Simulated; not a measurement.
Theory: DFT PBE, scalar-relativistic, plane waves, PAW, and for the lanthanide a 4f-in-core norm-conserving potential. All cells share a 690 eV cutoff and Γ-centred k meshes spaced at most about 0.3 Å⁻¹ (about 0.25 or finer for metals, 2π included). No spin polarisation.

Temperature and zero-point effects are left out.

Two relaxed structures of SmS:

A.

```cif
data_structure
_symmetry_space_group_name_H-M 'Pm-3m'
_symmetry_Int_Tables_number 221
_cell_length_a 3.4696
_cell_length_b 3.4696
_cell_length_c 3.4696
_cell_angle_alpha 90.000
_cell_angle_beta 90.000
_cell_angle_gamma 90.000
_cell_volume 41.77
loop_
_atom_site_label
_atom_site_type_symbol
_atom_site_symmetry_multiplicity
_atom_site_Wyckoff_symbol
_atom_site_fract_x
_atom_site_fract_y
_atom_site_fract_z
_atom_site_occupancy
Sm1 Sm 1 b 0.50000 0.50000 0.50000 1
S1 S 1 a 0.00000 0.00000 0.00000 1
```

B.

```cif
data_structure
_symmetry_space_group_name_H-M 'P6_3/mmc'
_symmetry_Int_Tables_number 194
_cell_length_a 3.8714
_cell_length_b 3.8714
_cell_length_c 7.1618
_cell_angle_alpha 90.000
_cell_angle_beta 90.000
_cell_angle_gamma 120.000
_cell_volume 92.96
loop_
_atom_site_label
_atom_site_type_symbol
_atom_site_symmetry_multiplicity
_atom_site_Wyckoff_symbol
_atom_site_fract_x
_atom_site_fract_y
_atom_site_fract_z
_atom_site_occupancy
Sm1 Sm 2 a 0.00000 0.00000 0.00000 1
S1 S 2 c 0.33333 0.66667 0.25000 1
```

**Question.** Which form is favoured at zero pressure, and by what margin per atom?

**Answer.** B is lower, by 191 meV/atom. A has the caesium chloride type, space group Pm-3m (No. 221), 20.9 Å³/atom and no gap on its mesh; B has the nickel arsenide type, space group P6_3/mmc (No. 194), 23.2 Å³/atom and no gap. Counting S atoms around Sm (those within 1.25 times the shortest such distance or 1.15 times the sum of covalent radii, 1.27 where that leaves under three), A has Sm 8 and B has Sm 6. The lower one is the more open, so pressure narrows the difference. In A, around Sm lie 8 S at 3.00 Å and 6 Sm at 3.47 Å; S is surrounded by 8 Sm at 3.00 Å and 6 S at 3.47 Å. In B, Sm is surrounded by 6 S at 2.86 Å; S has 6 Sm at 2.86 Å. Both come from invented guesses. The lowest form computed isn't among them: it has the rock salt type, space group Fm-3m (No. 225), 22.6 Å³/atom and lies 129 meV/atom below the best shown.

In Pm-3m an odd number of valence electrons (the lanthanide is held trivalent, its 4f shell in the core) allows no gap without spin; another valence of the lanthanide, a larger cell or a magnetic state could open one. Cells relaxed within their symmetry can be saddle points. Some structure types and database cells were kept out of the candidates from the start, so a known form may be missing.

The lanthanide is trivalent by construction, without f bands, f moments or other valences.
